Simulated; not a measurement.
# Ta5Cu under compression: one row to predict

The cell was found from a proposed guess, not taken from experiment.

All numbers below come from DFT PBE, scalar-relativistic, plane waves, PAW. Plane waves to 420 eV, a 10×10×2 mesh through Γ for the 12-atom cell and 0.10 eV Gaussian smearing; no spin polarisation.

```cif
data_structure
_symmetry_space_group_name_H-M 'P4/nmm:1'
_symmetry_Int_Tables_number 129
_cell_length_a 3.3011
_cell_length_b 3.3011
_cell_length_c 19.0721
_cell_angle_alpha 90.000
_cell_angle_beta 90.000
_cell_angle_gamma 90.000
_cell_volume 207.84
loop_
_atom_site_label
_atom_site_type_symbol
_atom_site_symmetry_multiplicity
_atom_site_Wyckoff_symbol
_atom_site_fract_x
_atom_site_fract_y
_atom_site_fract_z
_atom_site_occupancy
Ta1 Ta 2 c 0.00000 0.50000 0.10869 1
Ta2 Ta 2 c 0.50000 0.00000 0.19313 1
Ta3 Ta 2 c 0.50000 0.00000 0.72067 1
Ta4 Ta 2 c 0.00000 0.50000 0.63118 1
Ta5 Ta 2 c 0.50000 0.00000 0.54364 1
Cu1 Cu 2 c 0.50000 0.00000 0.03283 1
```

The cell was set to several volumes, with shape and atoms relaxed at each where symmetry leaves them free. Pressure is positive in compression, and energies count from the lowest row. No row has a gap on its mesh.

```
row  V (Å³/atom)  P (GPa)  ΔE (meV/atom)
  1       15.242    30.86          180.3
  2       15.761    21.35           96.3
  3       16.281        ?              ?
  4       16.800     6.11            9.7
  5       17.320     0.00            0.0
  6       17.840    -5.27            8.7
  7       18.359    -9.79           33.4
  8       19.052   -14.77           86.9
```

Question: Find B = −V·ΔP/ΔV from rows 4 and 6 and from rows 1 and 2, and from the two its slope B′ and its value B0 at zero pressure.

Answer: Rows 4 and 6 give −(16.800 + 17.840)/2 × (-5.27 − (6.11))/(17.840 − 16.800) = 189.5 GPa at a mean pressure of 0.42 GPa. Rows 1 and 2 give −(15.242 + 15.761)/2 × (21.35 − (30.86))/(15.761 − 15.242) = 284.0 GPa at a mean pressure of 26.11 GPa. So B′ = (284.0 − 189.5)/(26.11 − (0.42)) = 3.68 and B0 = 189.5 − 3.68 × (0.42) = 188.0 GPa. A third-order Birch–Murnaghan fit to all the energies gives B0 = 188.0 GPa and B′ = 3.9.

Question: Estimate the pressure and energy of row 3.

Answer: From row 5, V0 = 17.320 × (1 + (0.00)/188.0) = 17.320 Å³/atom. Murnaghan's form P = (B0/B′)·[(V0/V)^B′ − 1] gives (188.0/3.68) × [(17.320/16.281)^3.68 − 1] = 13.06 GPa; the computed pressure is 13.18 GPa, so the estimate is off by -0.12 GPa. The work of compression from row 4, with the mean of the two pressures, gives ΔE = 9.7 + (13.06 + 6.11)/2 × (16.800 − 16.281)/160.2 × 1000 = 40.8 meV/atom (1 eV/Å³ = 160.2 GPa); the computed value is 40.7 meV/atom.

Spin–orbit coupling, which can matter for Ta, is left out. All volumes keep the k mesh of the relaxed cell. A later test with randomly moved atoms came back to the same energy, though modes that don't fit the test's cell weren't probed.

Wall time of the runs with 12 atoms in the input, where recorded: PBE cell relaxation (2 runs), 2.2 to 7.6 min each; PBE fixed-volume relaxation (7 runs), 7.3 to 9 min each. They ran on one thread of Intel Xeon at 2.5 GHz (Skylake/Cascade Lake). Launch command: `dft run input.yaml --threads 1 --pin off --max-ram 2560MiB --backend cpu --events-out ev --progress --plain --runs-dir out`. The times give a sense of scale, and aren't a controlled comparison. The hosts were shared, so the times are rough. The program was a development build.
